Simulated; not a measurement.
## Sr₂AlPtC₆N₆: start and end of a relaxation

A trial structure of Sr₂AlPtC₆N₆ was built thus: cyanide-bridged rock-salt net of two metals, 2 guest cations a cell (Fm-3m, No. 225). The dimensions are guesses.

start:

Space group Fm-3m (No. 225). a = 10.099 Å, b = 10.099 Å, c = 10.099 Å, α = 90.00°, β = 90.00°, γ = 90.00°
| atom | site | symmetry | x | y | z |
| --- | --- | --- | --- | --- | --- |
| Sr | 8c | -43m | 0.2500 | 0.7500 | 0.7500 |
| Al | 4b | m-3m | 0.5000 | 0.0000 | 0.0000 |
| Pt | 4a | m-3m | 0.0000 | 0.0000 | 0.0000 |
| C | 24e | 4m.m | 0.1898 | 0.0000 | 0.0000 |
| N | 24e | 4m.m | 0.3057 | 0.0000 | 0.0000 |

Level of theory: DFT PBE, scalar-relativistic, plane waves, PAW. Cutoff 420 eV, Gaussian smearing, Γ-centred meshes. Cell and atoms relax first on a coarse mesh and then on a finer one. In between, the cell is made exact in the group found at 0.06 Å. In metals the finer mesh still leaves noise of several meV/atom or more. The steps can't lower the symmetry of their start. Collinear spin is switched on along the way, since trial moments persisted in a coarse test.

end:

Space group Fm-3m (No. 225). a = 10.776 Å, b = 10.776 Å, c = 10.776 Å, α = 90.00°, β = 90.00°, γ = 90.00°
| atom | site | symmetry | x | y | z |
| --- | --- | --- | --- | --- | --- |
| Sr | 8c | -43m | 0.2500 | 0.7500 | 0.7500 |
| Al | 4b | m-3m | 0.5000 | 0.0000 | 0.0000 |
| Pt | 4a | m-3m | 0.0000 | 0.0000 | 0.0000 |
| C | 24e | 4m.m | 0.2089 | 0.0000 | 0.0000 |
| N | 24e | 4m.m | 0.3184 | 0.0000 | 0.0000 |

The symmetry stays Fm-3m (No. 225). The volume per atom grows by 21.5 %, from 16.1 to 19.5 Å³. The shortest distance goes from 1.17 Å (C–N) to 1.18 Å (C–N). The energy falls by about 0.17 eV/atom (the start's value is from the coarse mesh).

| Item | Value |
| --- | --- |
| Volume per atom | 19.55 Å³ |
| Density | 2.94 g/cm³ |
| Energy over the elements | +0.37 eV/atom |
| Gap on the 6×6×6 mesh of the 16-atom cell | 0 eV (a metal) |
| Net moment per atom | 0.16 μB |
| Moment by site | Sr 0.2 (×2); Pt 0.8 μB |

The zero of energy is the elements' standard structures at the same level (N₂ as a molecule); no fitted shifts are applied. The separate elements lie lower, so it is unstable against them.

The last run used collinear spin and Gaussian smearing of 0.10 eV. These runs have no spin–orbit coupling, which can matter for Pt. The reference form of C is held partly by dispersion forces, which this level lacks. Another magnetic order may lie lower. A structure relaxed within its symmetry needn't be a true minimum. In all, the 4 runs took 4.4 min on 1 thread of Intel(R) Xeon(R) Platinum 8488C (Sapphire Rapids), with other jobs on the host. Site moments count only spheres around the atoms; the net moment includes the space between them.
